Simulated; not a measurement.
SnO2 (anatase) at its r2SCAN geometry, run at 2 levels of theory. All values are calculated for a non-magnetic cell, which may be hypothetical.

The PBE0 input:
```yaml
crystal:
  lattice:
    - [-1.9996342317, 1.9996342317, 5.1012714375]
    - [1.9996342317, -1.9996342317, 5.1012714375]
    - [1.9996342317, 1.9996342317, -5.1012714375]
  atoms:
    - { symbol: Sn, position: [0.75, 0.25, 0.5] }
    - { symbol: Sn, position: [0.0, 0.0, 0.0] }
    - { symbol: O, position: [0.5463404713, 0.0463404713, 0.5] }
    - { symbol: O, position: [0.7963404713, 0.7963404713, 0.0] }
    - { symbol: O, position: [0.2036595287, 0.2036595287, 0.0] }
    - { symbol: O, position: [0.9536595287, 0.4536595287, 0.5] }
kpoints:
  mp_grid: { grid: [6, 6, 6] }
  band_path:
    path:
      - [0.0, 0.0, 0.0]
      - [0.0, 0.0, 0.5]
      - [0.25, 0.25, 0.25]
      - [0.0, 0.5, 0.0]
      - [0.5, 0.5, -0.5]
      - [0.2884135344, 0.7115864656, -0.2884135344]
      - [-0.2884135344, 0.2884135344, 0.2884135344]
      - [-0.0768270689, 0.0768270689, 0.5]
      - [0.5, 0.5, -0.0768270689]
      - [0.1875, 0.1875, 0.270833]
    npoints: 1
hamiltonian:
  xc: pbe0
scf:
  occupations: { method: fixed }
  n_extra_bands: 5
output:
  forces: true
  stress: true
  eigenvalues: true
  write_density: true
  write_potential: true
  elf: true
  volumetric_format: npy
```

Main results, then, where recorded, the levels near the gap in eV from the Fermi energy (columns number the bands from 0), one row a point of the path (Γ, X, P, N, M, S, S₀, R, G, (0.188, 0.188, 0.271)):
```
Crystal: 6 atoms, lattice volume = 81.590 Å³
Symmetry: 16 space group operations
Space group: I41/amd (ITA 141)
```
```
Basis set: ecut = 420 eV, 1605 PW (Γ)
k-points: 30 of 216
SCF 1 stopped early in 3 iterations: F = -14317.571810 eV  dr2 = 7.18e-5
Exchange kernel: α = 0.2500, full range, Wigner–Seitz truncation, v(0) = 23135.6973 eV·Å³, q-mesh 6×6×6
SCF 2 stopped early in 6 iterations: F = -14324.009122 eV  dr2 = 3.06e-6
hybrid outer 1: dexx = +3.479e-2 eV, tail = 1.42e-4 eV
SCF 3 converged in 5 iterations: F = -14324.008460 eV  dr2 = 3.09e-10
hybrid outer 2: dexx = +2.114e-6 eV, tail = 4.93e-8 eV, Δε = 4.08e-3 eV, ΔF = 3.19e-3 eV/Å
Free energy (F): -14324.008459 eV
Fermi energy:    5.361469 eV
--- Forces (eV/Å), atoms counted from 1 ---
  atom   1  Sn      0.00000      0.00000      0.00000
  atom   2  Sn      0.00000      0.00000      0.00000
  atom   3  O       0.00000      0.00000      0.10737
  atom   4  O       0.00000      0.00000      0.10737
  atom   5  O       0.00000      0.00000    -0.10737
  atom   6  O       0.00000      0.00000    -0.10737
--- Stress (GPa, compression-positive) ---
       -1.218130       0.000000       0.000000
        0.000000      -1.218130       0.000000
        0.000000       0.000000      -1.617032
  P = ⅓ Tr σ = -1.3511 GPa (-13.511 kbar)
```
```tsv
band_22	band_23	band_24	band_25	band_26	band_27	band_28
-0.614	-0.614	-0.472	-0.472	4.117	8.400	12.018
-0.646	-0.646	-0.031	-0.031	10.372	10.372	10.387
-0.470	-0.470	0.010	0.010	10.258	10.258	10.760
-0.871	-0.867	-0.533	-0.195	7.744	9.145	10.636
-1.084	-1.084	-0.343	-0.343	6.937	6.937	10.309
-0.794	-0.772	-0.303	-0.185	7.668	9.136	10.332
-0.794	-0.772	-0.303	-0.185	7.668	9.136	10.332
-0.360	-0.360	-0.068	-0.068	9.698	9.698	10.858
-0.360	-0.360	-0.068	-0.068	9.698	9.698	10.858
-0.598	-0.359	-0.010	-0.002	9.902	10.276	10.782
```

PBE0 gives an indirect gap of 4.11 eV, from P to Γ; the least direct gap is 4.59 eV at Γ.

r2SCAN0. Against the first input these blocks differ (the band path and keys that only write files left aside):
```yaml
hamiltonian:
  xc: r2scan0
```

```
Basis set: ecut = 500 eV, 2091 PW (Γ), FFT grids on a1+a3, a2+a3, a3
k-points: 30 of 216
SCF 1 stopped early in 4 iterations: F = -14351.918624 eV  dr2 = 6.91e-5
Exchange kernel: α = 0.2500, full range, Wigner–Seitz truncation, v(0) = 23135.6973 eV·Å³, q-mesh 6×6×6
SCF 2 stopped early in 6 iterations: F = -14349.944001 eV  dr2 = 2.61e-6
hybrid outer 1: dexx = +1.685e-2 eV, tail = 6.14e-5 eV
SCF 3 converged in 5 iterations: F = -14349.943714 eV  dr2 = 3.28e-10
hybrid outer 2: dexx = +8.609e-7 eV, tail = 1.89e-8 eV, Δε = 2.76e-3 eV, ΔF = 3.44e-3 eV/Å
Free energy (F): -14349.943714 eV
Fermi energy:    5.062432 eV
--- Forces (eV/Å), atoms counted from 1 ---
  atom   1  Sn      0.00000      0.00000      0.00000
  atom   2  Sn      0.00000      0.00000      0.00000
  atom   3  O       0.00000      0.00000      0.14363
  atom   4  O       0.00000      0.00000      0.14363
  atom   5  O       0.00000      0.00000    -0.14363
  atom   6  O       0.00000      0.00000    -0.14363
--- Stress (GPa, compression-positive) ---
       -5.041369       0.000000       0.000000
        0.000000      -5.041369       0.000000
        0.000000       0.000000      -5.484026
  P = ⅓ Tr σ = -5.1889 GPa (-51.889 kbar)
```
```tsv
band_22	band_23	band_24	band_25	band_26	band_27	band_28
-0.623	-0.623	-0.487	-0.487	4.554	8.915	12.327
-0.633	-0.633	-0.031	-0.031	10.863	10.863	10.912
-0.450	-0.450	0.010	0.010	10.756	10.756	11.290
-0.891	-0.888	-0.533	-0.181	8.224	9.679	11.034
-1.104	-1.104	-0.354	-0.354	7.420	7.420	10.620
-0.812	-0.792	-0.296	-0.166	8.162	9.669	10.763
-0.812	-0.792	-0.296	-0.166	8.162	9.669	10.763
-0.343	-0.343	-0.070	-0.070	10.218	10.218	11.354
-0.343	-0.343	-0.070	-0.070	10.218	10.218	11.354
-0.583	-0.343	-0.006	-0.004	10.397	10.799	11.281
```

The r2SCAN0 gap is indirect, 4.54 eV (P to Γ), below the direct gap of 5.04 eV at Γ. With the atoms held, the mean pressure is -5.2 GPa (compression positive). The stress of a hybrid is loosely converged here.

Totals of different functionals can't be compared.

The runs are scalar-relativistic, without spin-orbit coupling.

Wall times with 6 atoms in the input: PBE band structure, 7.2 s on 2 threads; PBE relaxation, 30 s on 2 threads; r2SCAN relaxation, 31 s on 2 threads; PBE0 single point, 1.9 min on one NVIDIA H100 GPU, with 2 threads; r2SCAN0 single point, 3 min on one NVIDIA H100 GPU, with 2 threads. They ran on 2 threads of AMD EPYC 7R13 (Zen 3), plus one NVIDIA H100 GPU for 2 of the runs. This isn't a like-for-like benchmark. The hosts were shared, and the program was a development build.
